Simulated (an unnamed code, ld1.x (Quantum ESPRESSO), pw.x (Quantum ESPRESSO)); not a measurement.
# From atom to crystal: TM potential for La

ld1.x (Quantum ESPRESSO) 7.5 input, shortened:

```
&input
   title='La', zed=57., rel=1, dft='PBE', iswitch=3,
   config='[Xe] 4f0 5d1 6s1 6p0'
 /
 &inputp
   pseudotype=2, tm=.true., lloc=0,
   nlcc=.true., new_core_ps=.true., rcore=1.50
 /
4
6P  2  1   0.00   0.00  3.55  3.55  0.0
5D  3  2   1.00   0.00  3.30  3.30  0.0
4F  4  3   0.00   0.00  1.55  1.55  0.0
6S  1  0   1.00   0.00  3.05  3.05  0.0
 &test
   configts(1)='4f0 5d1 6s1 6p0'
 /
```

Atomic tests: cutoffs needed: 10 Ry and 15 Ry (the cutoffs (Ry, on a coarse ladder) from which the occupation-weighted sum of valence levels, in a spherical-Bessel basis at the reference potential, stays within 10 and 1 mRy of its value at 400 Ry) The cutoffs count occupied waves only; the empty 4f level needs 140 Ry at the loose tolerance.; ghost test: no extra level below or beside the all-electron valence levels (p, d, f, s tested) (spherical-Bessel basis up to 400 Ry, 20 bohr box); configuration tests: 2 of 7 tests not solved or not reliable.

Crystal test: bcc La in pw.x 7.5, no spin, 11³ k-points, Fermi–Dirac smearing 0.01 Ry, cutoffs 50/200 Ry. The reference is all-electron LAPW (unnamed code) with the same functional, mesh and smearing; V0 and B0 come from Birch–Murnaghan fits to the pressures at five volumes. Errors are pseudo minus all-electron; Δ is the rms difference of the E(V) curves that follow from these fits, minima aligned, over ±6 % about the mean V0. Mesh and smearing are coarse, so the numbers serve the comparison and aren't converged zero-temperature values; the lattice is a test structure that the element need not adopt.

All-electron: a0 = 4.241 Å (V0 = 38.13 Å³/atom), B0 = 25.4 GPa.

How far does the potential miss the all-electron equation of state?

mean pressure error (GPa): +3.70. The pressure does not cross zero within the volumes sampled, so no fit is given. This is a poor potential for the solid. Atomic configuration tests: 2 of 7 tests not solved or not reliable.

```csv
V (Å³/atom),P all-electron (GPa),P pseudo (GPa)
35.920,1.64,6.09
36.866,0.89,4.94
37.811,0.21,3.88
38.756,-0.41,2.92
39.702,-0.97,2.03
```

At the middle volume, how do free energy and pressure move when the wave cutoff is lowered (ecutrho kept at four times it)?

| cutoff (Ry) | shift of F (meV/atom) | shift of P (GPa) |
| --- | --- | --- |
| 22 | +11.3 | +0.10 |
| 30 | +7.2 | +0.13 |
| 40 | +4.1 | +0.08 |

The run at the middle volume (56 k-points, 7 iterations) took about 6.6 s on one core of a shared host (Neoverse-V1, 32 threads, 247 GiB, load 16).
